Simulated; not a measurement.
# Run, Sr2Cu6P5Se

The input, for the program (plane waves, PAW):

```yaml
crystal:
  lattice:
    - [0.009274, 4.38882, -0.01325]
    - [4.25436, 0.009274, 0.014843]
    - [2.087372, 2.23872, -12.289778]
  atoms:
    - { symbol: Sr, position: [0.331883, 0.338719, 0.292981] }
    - { symbol: Sr, position: [0.639447, 0.616949, 0.700483] }
    - { symbol: Cu, position: [0.044322, 0.553493, 0.895414] }
    - { symbol: Cu, position: [0.55871, 0.074951, 0.898945] }
    - { symbol: Cu, position: [0.95235, 0.462557, 0.109414] }
    - { symbol: Cu, position: [0.438117, 0.92336, 0.108974] }
    - { symbol: Cu, position: [0.79039, 0.303486, 0.500196] }
    - { symbol: Cu, position: [0.237615, 0.704344, 0.504233] }
    - { symbol: P, position: [0.48133, 0.50235, 0.991325] }
    - { symbol: P, position: [0.100357, 0.119575, 0.796543] }
    - { symbol: P, position: [0.876718, 0.900237, 0.207468] }
    - { symbol: P, position: [0.177904, 0.19963, 0.607369] }
    - { symbol: P, position: [0.788818, 0.829413, 0.387683] }
    - { symbol: Se, position: [0.00019, 0.92965, 0.029857] }
kpoints:
  mp_grid: { grid: [4, 4, 2], shift: [0.0, 0.5, 0.5] }
magnetization:
  spin_polarized: false
scf:
  occupations: { method: fermi_dirac }
  lower_state_search: "off"
  max_iter: 200
hamiltonian:
  pseudopotentials: { kind: paw }
  xc: pbe
basis:
  ecutwfc: 420
  fft_grid_basis: typed
output:
  forces: true
  stress: true
  eigenvalues: true
  bader: true
  populations: true
  elf: true
  write_potential: true
  volumetric_format: npy
  dos:
    e_range: [-12, 8]
    de: 0.05
    projected: { site_lists: { Cu: [Cu], P: [P], Se: [Se], Sr: [Sr] } }
checkpoint:
  read: saved_state
```

The run starts from an earlier solution of this cell. 

Output (shortened):

```
Pseudopotentials: kind: paw
Pseudopotential: Sr, paw, valence charge 10, recommended cutoff 420 eV (normal), Sr.paw
Pseudopotential: Cu, paw, valence charge 19, recommended cutoff 420 eV (normal), Cu.paw
Pseudopotential: P, paw, valence charge 5, recommended cutoff 420 eV (normal), P.paw
Pseudopotential: Se, paw, valence charge 16, recommended cutoff 420 eV (normal), Se.paw
Functional definition: PBE
  exchange = pbe_x(kappa = kappa, mu = beta*pi^2/3)
  correlation = pbe_c(beta = beta)
Crystal: 14 atoms, lattice volume = 229.479 Å³
Basis set: ecut = 420 eV, 4493 PW (Γ), exchange–correlation on 60×60×180 points (8 copies of the dense FFT grid, shifted against one another)
Bands: 105, of which v1, the nominal top of the filled ones, is band 88 counted from 1 (87 counted from 0)
Symmetry: 1 space group operations
Space group: P1 (ITA 1), of the structure as read, at distance tolerance 6.1e-5 Å
k-points: 16 of 32 (time reversal used)
Initial density: read from a saved state, or passed on in memory by an earlier SCF of this step, an earlier step, the calling program or the single point that the run made first
Functional: x = pbe(κ = 0.804, μ = 0.2195), c = pbe(β = 0.0667)
Free energy (F): -56087.8831 eV
Harris-Foulkes:  -56087.8831 eV  (|F-HF|=1.72e-8)
Internal energy: -56087.7139 eV  (E = F + TS)
E sigma→0 (E₀):  -56087.7985 eV
Entropy (-TS):   -0.1692 eV (-12.087 meV/atom)
Fermi energy:    12.5668 eV
--- Stress (GPa, compression-positive) ---
        6.8700      -0.2286       0.1645
       -0.2286       3.1666       0.4971
        0.1645       0.4971      14.1230
  P = ⅓ Tr σ = 8.0532 GPa (80.532 kbar)
--- Löwdin populations: 14 sites ---
  site symbol       q [e]
     0     Sr      8.4317
     1     Sr      8.4067
     2     Cu     18.4429
     3     Cu     18.4643
     4     Cu     18.4296
     5     Cu     18.4758
     6     Cu     18.5376
     7     Cu     18.5371
     8      P      5.9065
     9      P      5.7639
    10      P      5.5442
    11      P      5.8740
    12      P      5.9067
    13     Se     16.1639
  spilling = 0.0121 (of n_electrons = 175.0000)
--- Bader charges: 14 sites ---
  site symbol  charge [e]  shift [e]
     0     Sr      1.3491     0.0000
     1     Sr      1.3709     0.0000
     2     Cu      0.2352     0.0048
     3     Cu      0.2164     0.0041
     4     Cu      0.2049     0.0021
     5     Cu      0.1917     0.0048
     6     Cu      0.1052     0.0030
     7     Cu      0.1063     0.0029
     8      P     -0.6082     0.0066
     9      P     -0.6893     0.0035
    10      P     -0.4875     0.0028
    11      P     -0.8071     0.0033
    12      P     -0.8648     0.0038
    13     Se     -0.3227     0.0017
```

Total energies depend on the potentials used, so only differences within one code and one set of settings carry meaning.

Origin: a cell with a point defect, so it need not be a known compound. Caveats: many states at the Fermi level without spin polarisation, so a magnetic state may lie lower; the k mesh is coarse if the cell is a metal; atoms or cell far from equilibrium.

The run behind this (14 atoms in its input) took 3.1 min of wall time on 2 threads (processor not recorded). The program was a development build.
